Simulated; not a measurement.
Computed with DFT PBE, scalar-relativistic, plane waves, PAW. Cutoff 420 eV, Γ-centred meshes of about 0.25 Å⁻¹ or finer for metals and 0.3 Å⁻¹ for insulators (2π included), Gaussian smearing. No spin polarisation.

All energies are static (0 K, no zero-point motion).

Compare these two cells of Li3ZrO, each relaxed at this level.

A.

Space group Pmmm (No. 47). a = 4.080 Å, b = 4.215 Å, c = 4.557 Å, α = 90.00°, β = 90.00°, γ = 90.00°
```
atom  site  symmetry       x       y       z
  Li    1c       mmm  0.0000  0.0000  0.5000
  Li    1e       mmm  0.0000  0.5000  0.0000
  Li    1b       mmm  0.5000  0.0000  0.0000
  Zr    1h       mmm  0.5000  0.5000  0.5000
   O    1d       mmm  0.5000  0.0000  0.5000
```

B.

Space group P-3m1 (No. 164). a = 3.170 Å, b = 3.170 Å, c = 20.348 Å, α = 90.00°, β = 90.00°, γ = 120.00°
| atom | site | symmetry | x | y | z |
| --- | --- | --- | --- | --- | --- |
| Li | 2d | 3m. | 0.6667 | 0.3333 | 0.1773 |
| Li | 2d | 3m. | 0.3333 | 0.6667 | 0.3211 |
| Li | 2d | 3m. | 0.6667 | 0.3333 | 0.4407 |
| Zr | 2d | 3m. | 0.3333 | 0.6667 | 0.0618 |
| O | 2c | 3m. | 0.0000 | 0.0000 | 0.1299 |

Task: Which would you expect to be lower, and how large is the difference?

Result: B is lower, by 215 meV/atom. A has space group Pmmm (No. 47), 15.7 Å³/atom and no gap on its mesh; B has space group P-3m1 (No. 164), 17.7 Å³/atom and no gap. Counting Li or Zr atoms around O (for each partner element, those within 1.25 times its shortest distance or 1.15 times the sum of covalent radii, where it is the nearest in units of that sum or under 1.3; a plus sign parts groups by distance over the sum of covalent radii), A has O 2+4 and B has O 6. The lower one is the more open, so pressure narrows the difference. In A, around Li on its first site lie 2 O at 2.04 Å, 4 Zr at 2.93 Å and 8 Li at 3.06–3.10 Å; Zr is surrounded by 2 O at 2.11 Å and 12 Li at 2.93–3.10 Å; O has 2 Li at 2.04 Å, 2 Zr at 2.11 Å and 2 Li at 2.28 Å; 2 more sites not described. In B, around Li on its first site lie 3 O at 2.07 Å, 3 Zr at 2.98 Å, 6 Li at 3.17 Å and 3 Li at 3.45 Å; around Zr lie 3 O at 2.30 Å, 3 Li at 2.98 Å and 9 Zr at 3.11–3.17 Å; O has 3 Li at 2.07 Å and 3 Zr at 2.30 Å; 2 more sites not described. Both come from trial cells of a structure search.

Trial moments fell under 0.15 μB along the way in Pmmm and P-3m1; another start might hold them. With atoms moved at random, B came back. A had no clear such test and can be a saddle point.

Wall time of the runs, where recorded: PBE single point (2 runs, 5 to 10 atoms), 33 to 38 s each on one thread; PBE cell relaxation (2 runs, 5 to 10 atoms), 3.4 to 5.2 min each on one thread; PBE phonon run, 6.7 min on 3 threads. They ran on Intel Xeon at 2.5 GHz (Skylake/Cascade Lake). Launch command of the longest: `dft run input.yaml --threads 3 --pin off --max-ram 7680MiB --backend cpu --events-out ev --progress --plain --runs-dir out`. This isn't a like-for-like benchmark. The hosts were shared with other jobs. The program was a development build.
